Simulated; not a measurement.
The elements of this relaxed trial crystal are hidden behind letters.

```
lattice vectors (Å)
   3.9258    0.0000    0.0000
   0.0000    3.9258    0.0000
   0.0000    0.0000    3.9884
fractional positions
X 0.5000 0.5000 0.5082
Z 0.0000 0.0000 0.0103
Q 0.5000 0.0000 0.9753
Q 0.0000 0.5000 0.9753
Q 0.0000 0.0000 0.4749
```

Theory: DFT PBE, scalar-relativistic, plane waves, PAW. Plane waves to 420 eV, an 8×8×8 mesh through Γ for the 5-atom cell and 0.02 eV Gaussian smearing; no spin polarisation.

```
Space group                              : P4mm (No. 99)
Conventional cell                        : a = 3.926 Å, c = 3.988 Å
Volume per atom                          : 12.29 Å³
Density                                  : 4.96 g/cm³
Energy over the elements                 : −3.140 eV/atom
Gap on the 8×8×8 mesh of the 5-atom cell : 1.88 eV
```

Energies are uncorrected and count from the elements' standard states at the same level.

Q: X is an s-block element of period 5, Z is a d-block element of period 4 and Q is a p-block element of period 2. Which elements are they?

A: X = Sr, Z = Ti, Q = O, so the formula is SrTiO3, here in the tetragonal perovskite type. Density times volume gives a mean mass of 4.96 × 12.29/1.6605 = 36.7 u per atom, and this set has 36.7 u. Sr is surrounded by 12 O at 2.71–2.89 Å and 8 Ti at 3.41–3.42 Å; Ti is surrounded by 1 O at 1.85 Å, 4 O at 1.97 Å, 1 O at 2.14 Å and 8 Sr at 3.41–3.42 Å; O on a site of symmetry 2mm is surrounded by 2 Ti at 1.97 Å, 2 Sr at 2.71 Å, 8 O at 2.78–2.80 Å and 2 Sr at 2.89 Å; 1 more site not described. Other sets within the hints have nearly the same mass, so mass alone doesn't settle it; this one was computed.

Kohn–Sham gaps at this level usually fall short of measured ones. A later test with randomly moved atoms ended 1 meV/atom lower on a coarse mesh, in R3m at a loose tolerance, which is no clear verdict on its stability.

Wall-clock times with 5 atoms in the input, where recorded: PBE single point, 11 s; PBE cell relaxation (2 runs), 92 s to 2 min each. They ran on one thread of Arm Neoverse V1. Launch command: `dft run input.yaml --threads 1 --pin off --max-ram 2560MiB --backend cpu --events-out ev --progress --plain --runs-dir out`. The times give a sense of scale, and aren't a controlled comparison. The hosts were shared with other jobs. The program was a development build.
